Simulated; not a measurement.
The cell is ZnCdTe2 as one 4-atom ordering (P-4m2) on the zincblende lattice; cell and atoms were relaxed with r2SCAN. It is tetragonal, P-4m2 (No. 115); conventional cell a = 4.464 Å, c = 6.382 Å, 31.79 Å³ an atom. Zn has 4 Te at 2.67 Å; Te has 2 Zn at 2.67 Å and 2 Cd at 2.82 Å; Cd has 4 Te at 2.82 Å.

```yaml
crystal:
  lattice:
    - [4.46400, 0.00000, 0.00000]
    - [0.00000, 4.46400, 0.00000]
    - [0.00000, 0.00000, 6.38205]
  atoms:
    - { symbol: Zn, position: [0.00000, 0.00000, 0.00000] }
    - { symbol: Te, position: [0.00000, 0.50000, 0.22976] }
    - { symbol: Cd, position: [0.50000, 0.50000, 0.50000] }
    - { symbol: Te, position: [0.50000, 0.00000, 0.77024] }
```

4 runs of the program on this cell differ in the functional (and in the settings that go with it). Levels are in eV from each run's valence top; v1 is the last filled band, c1 the first empty one.

Run A, mean stress +0.3 GPa (compression positive):
```
point     v2     v1    c1    c2
    Γ   0.00   0.00  2.37  3.94
    X  -1.15  -0.73  4.36  5.09
    M  -2.13  -2.04  3.65  3.84
    Z  -1.00  -1.00  4.04  4.43
    R  -0.89  -0.67  3.13  3.31
    A  -2.51  -2.51  5.90  6.06
```

Run B, mean stress 0.0 GPa (compression positive):
```
point     v2     v1    c1    c2
    Γ   0.00   0.00  1.35  2.80
    X  -1.08  -0.68  3.16  3.90
    M  -2.02  -1.92  2.54  2.80
    Z  -0.93  -0.93  2.84  3.29
    R  -0.84  -0.63  2.02  2.25
    A  -2.37  -2.37  4.59  4.73
```

Run C, mean stress +0.4 GPa (compression positive):
```
point     v2     v1    c1    c2
    Γ   0.00   0.00  1.76  3.27
    X  -1.13  -0.71  3.69  4.40
    M  -2.09  -2.00  2.99  3.20
    Z  -0.97  -0.97  3.37  3.76
    R  -0.88  -0.65  2.49  2.67
    A  -2.45  -2.45  5.18  5.36
```

Run D, mean stress +1.2 GPa (compression positive):
```
point     v2     v1    c1    c2
    Γ   0.00   0.00  0.83  2.47
    X  -1.06  -0.67  2.77  3.46
    M  -1.96  -1.87  2.21  2.52
    Z  -0.91  -0.91  2.49  2.96
    R  -0.83  -0.61  1.63  1.81
    A  -2.32  -2.32  4.17  4.31
```

Question: Match the runs to PBE, r2SCAN, HSE06, PBE0.

Answer: A is PBE0, B is r2SCAN, C is HSE06, D is PBE. In order of the gap: PBE 0.83, r2SCAN 1.35, HSE06 1.76, PBE0 2.37 eV. The stress vanishes for r2SCAN, which relaxed the cell.

These are computed values for a spin-unpolarised cell that may be hypothetical; none is a measurement.

Spin-orbit coupling is left out, which matters wherever the heavy atoms make up the band edges.

The stress of a hybrid is loosely converged in these runs.

The meshes of the hybrids are coarse, so their gaps aren't converged to the digits shown.

Wall-clock times with 4 atoms in the input: PBE band structure, 17 s; r2SCAN single point, 20 s; PBE relaxation, 30 s; r2SCAN relaxation, 61 s; HSE06 single point, 2.5 min; PBE0 single point, 2.5 min. They ran on 2 threads of Arm Neoverse V2. Launch command: `dft run input.yaml --threads 2 --pin off --max-ram 2211MiB --backend cpu --events-out ev --progress --plain --runs-dir out`. Each time covers all that its run computed. The hosts were shared, and the program was a development build.
